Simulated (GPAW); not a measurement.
**AlP in GPAW: convergence with density grid spacing (A)**

Crystal: AlP.

```
CELL_PARAMETERS angstrom
3.55923 0.00000 0.00000
0.00000 3.55923 0.00000
0.00000 0.00000 3.55923
ATOMIC_POSITIONS crystal
Al 0.50000 0.50000 0.50000
P 0.00000 0.00000 0.00000
```

The cell was built by a generator and needn't be a form met in nature.

| Item | Value |
| --- | --- |
| Program | GPAW 26.7.0 |
| Task | convergence study |
| Functional | PBE |
| Potentials or basis | GPAW PAW data sets (gpaw-data 1.2.1) |
| Cutoff | 600 eV |
| Basis | pw |
| Grid spacing | 0.24 Å |
| k mesh | 8 × 8 × 8 |
| Occupations | fermi-dirac, width 0.05 eV |
| Spin | no spin polarisation |

These are the settings of the first run; the series varies density grid spacing (A), with any setting tied to it.

Hardware: 1 thread of Arm Neoverse V1 (shared host).

```csv
density grid spacing (A),"energy less the tightest run, at zero smearing (meV/atom)",SCF cycles,CPU time (s),peak memory (GiB)
0.24,0.08,9,5.9,0.16
0.2,0.00,9,8.1,0.16
0.17,-0.01,9,10,0.17
0.15,0.00,9,12,0.17
0.13,0.00,9,16,0.19
0.11,0.00,9,29,0.21
0.09,0.00,9,37,0.24
```

Against the tightest run, the energy stays within 1 meV/atom from 0.24 on. The tightest run that finished is the yardstick and may itself not be fully converged.
